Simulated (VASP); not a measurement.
# SnGe: equation of state with PBE

Crystal: SnGe.

```
CELL_PARAMETERS angstrom
0.00000 2.90110 2.90110
2.90110 0.00000 2.90110
2.90110 2.90110 0.00000
ATOMIC_POSITIONS crystal
Sn 0.50000 0.50000 0.50000
Ge 0.00000 0.00000 0.00000
```

The cell was built by a generator and needn't be a form met in nature.

```
Program             : VASP 6.6.1
Task                : equation of state
Functional          : PBE
Potentials or basis : VASP PAW PBE potentials, release 64 (Sn_d, Ge_d)
Cutoff              : 520 eV
k mesh              : 8 × 8 × 8
Occupations         : fermi-dirac, width 0.05 eV
Spin                : no spin polarisation
```

```yaml
Equilibrium_volume: 24.42 Å³/atom
Bulk_modulus: 57 GPa
Pressure_derivative_of_the_bulk_modulus: 4.9
```

Energy against volume, from the lowest point:
```tsv
volume (Å³/atom)	energy (meV/atom)
22.952	17.64
23.440	7.52
23.928	1.80
24.417	0.00
24.905	1.69
25.393	6.47
25.882	14.00
```

All runs of the series together: 110 s on 1 thread of AMD EPYC 9R45 96-Core Processor (Zen 5), with other jobs on the host.
